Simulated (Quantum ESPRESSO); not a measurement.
Write the native input for Quantum ESPRESSO 7.5 that does the following.

```
Task                : single point
Functional          : PBE
Potentials or basis : SG15 PBE 1.2
Cutoff              : 952 eV
Density cutoff      : 3810 eV
k mesh              : 6 × 6 × 6
Occupations         : fermi-dirac, width 0.05 eV
Spin                : no spin polarisation
Mixing beta         : 0.5
Most SCF iterations : 120
SCF threshold       : 4e-10 Ry
```

The system is TePd.

```xyz
2
Lattice="0.0000 3.3106 3.3106 3.3106 0.0000 3.3106 3.3106 3.3106 0.0000" Properties=species:S:1:pos:R:3 pbc="T T T"
Pd    0.0000    0.0000    0.0000
Te    1.6553    1.6553    1.6553
```

Measurements of this composition are mostly on another form, of space group No. 194.

One way to write it, as run:

pw.in

```
&CONTROL
  calculation = 'scf'
  prefix = 'pwscf'
  outdir = './tmp'
  pseudo_dir = './pseudo'
  tprnfor = .true.
  tstress = .true.
  disk_io = 'nowf'
/
&SYSTEM
  ibrav = 0
  nat = 2
  ntyp = 2
  ecutwfc = 70
  nbnd = 25
  occupations = 'smearing'
  smearing = 'fd'
  degauss = 0.00367493
/
&ELECTRONS
  conv_thr = 4d-10
  electron_maxstep = 120
  mixing_beta = 0.5
/
ATOMIC_SPECIES
Pd   106.4200 Pd_ONCV_PBE-1.2.upf
Te   127.6000 Te_ONCV_PBE-1.2.upf
CELL_PARAMETERS angstrom
   0.0000000000    3.3105989600    3.3105989600
   3.3105989600    0.0000000000    3.3105989600
   3.3105989600    3.3105989600    0.0000000000
ATOMIC_POSITIONS crystal
Pd     0.0000000000    0.0000000000    0.0000000000
Te     0.2500000000    0.2500000000    0.2500000000
K_POINTS automatic
6 6 6 0 0 0
```

Potentials or basis: SG15 PBE 1.2.

Launch:

```console
$ OMP_NUM_THREADS=1 mpirun -n 2 pw.x -nk 2 -in pw.in > pw.out
```

It gave:

```yaml
Pressure: -9.0 GPa
Band_gap_on_the_k_mesh: none (metal or under the smearing width)
```

It took 15 s on 2 MPI ranks on Arm Neoverse V2, on a shared host, peak memory 0.2 GiB a rank.
